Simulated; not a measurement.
Method: DFT PBE, scalar-relativistic, plane waves, PAW. All cells share a 420 eV cutoff and Γ-centred k meshes spaced at most about 0.3 Å⁻¹ (2π included). No spin polarisation.

These are static total energies at zero pressure.

Compare these two cells of BeZn₃Te₄, each relaxed at this level.

A.

```cif
data_structure
_symmetry_space_group_name_H-M 'P-4m2'
_symmetry_Int_Tables_number 115
_cell_length_a 4.2697
_cell_length_b 4.2697
_cell_length_c 12.1620
_cell_angle_alpha 90.000
_cell_angle_beta 90.000
_cell_angle_gamma 90.000
_cell_volume 221.72
loop_
_atom_site_label
_atom_site_type_symbol
_atom_site_symmetry_multiplicity
_atom_site_Wyckoff_symbol
_atom_site_fract_x
_atom_site_fract_y
_atom_site_fract_z
_atom_site_occupancy
Be1 Be 1 b 0.50000 0.50000 0.00000 1
Zn1 Zn 2 e 0.00000 0.00000 0.24016 1
Zn2 Zn 1 c 0.50000 0.50000 0.50000 1
Te1 Te 2 g 0.50000 0.00000 0.37001 1
Te2 Te 2 g 0.50000 0.00000 0.89086 1
```

B.

```cif
data_structure
_symmetry_space_group_name_H-M 'P-43m'
_symmetry_Int_Tables_number 215
_cell_length_a 6.0483
_cell_length_b 6.0483
_cell_length_c 6.0483
_cell_angle_alpha 90.000
_cell_angle_beta 90.000
_cell_angle_gamma 90.000
_cell_volume 221.26
loop_
_atom_site_label
_atom_site_type_symbol
_atom_site_symmetry_multiplicity
_atom_site_Wyckoff_symbol
_atom_site_fract_x
_atom_site_fract_y
_atom_site_fract_z
_atom_site_occupancy
Be1 Be 1 b 0.50000 0.50000 0.50000 1
Zn1 Zn 3 d 0.00000 0.00000 0.50000 1
Te1 Te 4 e 0.26230 0.26230 0.26230 1
```

Problem. Which form is favoured at zero pressure, and by what margin per atom?

Solution. B is lower, by 5 meV/atom. A has Be and Zn ordered on zinc blende sites, space group P-4m2 (No. 115), 27.7 Å³/atom and a gap of 1.51 eV on its mesh; B has Be and Zn ordered on zinc blende sites, space group P-43m (No. 215), 27.7 Å³/atom and a gap of 1.62 eV. In A, around Be lie 4 Te at 2.51 Å; around Zn on a site of symmetry 2mm lie 4 Te at 2.66 Å; Te on its first site has 4 Zn at 2.66 Å; 2 more sites not described. In B, Be is surrounded by 4 Te at 2.49 Å; Zn has 4 Te at 2.66 Å; Te has 1 Be at 2.49 Å and 3 Zn at 2.66 Å. Both come from invented guesses. Shaken at random and relaxed again, A came back. Shaken at random and relaxed again, B came back. The lowest form computed isn't among them: it has Be and Zn ordered on zinc blende sites, space group I-42m (No. 121), 27.6 Å³/atom and lies 6 meV/atom below the best shown.

These runs have no spin–orbit coupling, which can matter for Te. Kohn–Sham gaps at this level usually fall short of measured ones. The missing spin–orbit coupling can work the other way here. Some types were kept out of the candidates beforehand, so the set may lack a known form.
